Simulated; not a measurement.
A crystal relaxed with r2SCAN has space group R3m:H (No. 160) and a = 4.399 Å, c = 43.287 Å.

```json
{"atom": "Zn", "site": "3a", "x": "0.0000", "y": "0.0000", "z": "0.0029"}
{"atom": "Zn", "site": "3a", "x": "0.6667", "y": "0.3333", "z": "0.0834"}
{"atom": "Zn", "site": "3a", "x": "0.3333", "y": "0.6667", "z": "0.1643"}
{"atom": "Hg", "site": "3a", "x": "0.0000", "y": "0.0000", "z": "0.2485"}
{"atom": "Xx", "site": "3a", "x": "0.6667", "y": "0.3333", "z": "0.0223"}
{"atom": "Xx", "site": "3a", "x": "0.3333", "y": "0.6667", "z": "0.1031"}
{"atom": "Xx", "site": "3a", "x": "0.0000", "y": "0.0000", "z": "0.1837"}
{"atom": "Xx", "site": "3a", "x": "0.6667", "y": "0.3333", "z": "0.2753"}
```

r2SCAN gives a direct gap of 0.79 eV at Γ. HSE06 gives a direct gap of 1.23 eV at Γ. With PBE the gap is 0.35 eV and direct, at Γ. Meshes: r2SCAN 6×6×6, HSE06 4×4×4, PBE 6×6×6.

**Question.** Which element is Xx?
A. Te
B. S
C. O
D. Se

**Answer.** A. Xx is Te: Zn3HgTe4, ordered on the zincblende lattice (R3m) with 8 atoms a cell. Zn has 4 Te at 2.64–2.68 Å; Zn has 4 Te at 2.65–2.68 Å; Zn has 4 Te at 2.65–2.67 Å; Hg has 4 Te at 2.79–2.81 Å; Te has 4 Zn at 2.65–2.68 Å; Te has 3 Zn at 2.67 Å and 1 Hg at 2.81 Å; Te has 1 Zn at 2.64 Å and 3 Hg at 2.79 Å.

The calculation is spin-unpolarised, and the structure need not be a phase that has been made.

Spin-orbit coupling is left out; in compounds of Pb, Bi, Tl or Hg it can lower a gap by up to about 1 eV, split its edges or invert the bands.

Wall times with 8 atoms in the input: r2SCAN single point, 67 s; PBE band structure, 71 s; PBE relaxation, 2.4 min; r2SCAN relaxation, 4.6 min; HSE06 single point, 15 min. They ran on 4 threads of Arm Neoverse N1. Launch command: `dft run input.yaml --threads 4 --pin off --max-ram 5529MiB --backend cpu --events-out ev --progress --plain --runs-dir out`. Each time covers all that its run computed. The hosts were shared with other jobs. The program was a development build.
